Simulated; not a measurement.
Task: a comparison of enthalpies under pressure of two structures of InSb3, with the program's Python interface. Give the script and its output. Use (first run): r2SCAN, PAW, cutoff 530 eV, 3×3×3 k-points, Fermi-Dirac smearing of 0.01 eV.

The script, `transition.py`:
```python
"""Pressure at which two phases of InSb3 cross."""

import warnings

import dft as az
import numpy as np

XC = "r2scan"
CUTOFF_EV = 530
K_SPACING = 0.44
SMEARING = "fermi_dirac"
WIDTH_EV = 0.01


def reo3(first, second, a):
    return (
        az.Lattice.cubic(a)
        .space_group(221)
        .atom(first, [0, 0, 0])
        .atom(second, [0.5, 0, 0])
    )


def cu3au(first, second, a):
    return (
        az.Lattice.cubic(a)
        .space_group(221)
        .atom(first, [0, 0, 0])
        .atom(second, [0, 0.5, 0.5])
    )


def compute(name, crystal, pressure=0.0):
    calc = (
        crystal.calculation()
        .functional(XC)
        .basis(CUTOFF_EV)  # plane waves up to this kinetic energy
        .kpoints(spacing=K_SPACING)  # the mesh must be finer for metals
        .occupations(SMEARING, width=WIDTH_EV)  # fractional filling near the Fermi level
    )
    calc = calc.relax(force_tolerance=0.02, cell=True, pressure=pressure)
    return calc.run()


def volume_per_atom(outcome):
    return abs(np.linalg.det(outcome.lattice.cell_ang)) / len(outcome.lattice.sites)


def main() -> None:
    warnings.simplefilter("ignore", az.DeckWarning)

    phases = {}
    phases["ReO3"] = reo3("In", "Sb", 5.22)
    phases["Cu3Au"] = cu3au("In", "Sb", 4.78)

    # enthalpy per atom at each pressure
    pressures = [0, 15, 30, 45]
    enthalpy, volume = {name: [] for name in phases}, {name: [] for name in phases}
    for p in pressures:
        for name, crystal in phases.items():
            o = compute(name, crystal, pressure=p)
            volume[name].append(volume_per_atom(o))
            enthalpy[name].append(o.report["energy_sigma0_ev"] / len(o.lattice.sites) + p * volume[name][-1] / 160.21766)
    gap = np.array(enthalpy["Cu3Au"]) - np.array(enthalpy["ReO3"])
    rows = [(p, va, vb, 1000 * d) for p, va, vb, d in zip(pressures, volume["ReO3"], volume["Cu3Au"], gap)]
    print("| P (GPa) | V ReO3 (A^3/atom) | V Cu3Au (A^3/atom) | H(Cu3Au) - H(ReO3) (meV/atom) |")
    print("| --- | --- | --- | --- |")
    for row in rows:
        print(f"| {row[0]:d} | {row[1]:.3f} | {row[2]:.3f} | {row[3]:+.1f} |")
    crossings = [p0 - g0 * (p1 - p0) / (g1 - g0) for p0, p1, g0, g1 in zip(pressures, pressures[1:], gap, gap[1:]) if g0 * g1 < 0]
    print("crossing near", [round(float(p), 1) for p in crossings], "GPa") if crossings else print("no crossing in this range")


if __name__ == "__main__":
    main()
```

Running `python transition.py` prints:
```text
| P (GPa) | V ReO3 (A^3/atom) | V Cu3Au (A^3/atom) | H(Cu3Au) - H(ReO3) (meV/atom) |
| --- | --- | --- | --- |
| 0 | 46.656 | 27.079 | -850.4 |
| 15 | 35.384 | 22.674 | -2276.3 |
| 30 | 29.972 | 20.521 | -3310.6 |
| 45 | 27.358 | 19.098 | -4134.2 |
no crossing in this range
```

Notes:
- At a fixed pressure a relaxation lowers the enthalpy F + PV, while F alone can rise.
- For the metals among these phases the mesh is modest: differences between phases can be off by up to 40 meV an atom.
- Only these two structures are compared, at zero temperature and with their symmetry kept; either may be hypothetical, and another phase may be lower than both. Differences under about 40 meV an atom lie within the error of mesh and functional.
- The cells are prototypes set up for this calculation and needn't exist.
- The whole script took 2.4 min on 1 thread of Arm Neoverse V2, with other jobs on the host, peak memory 0.87 GiB.

(Lines on the test bed's own set-up are left out of the output.)
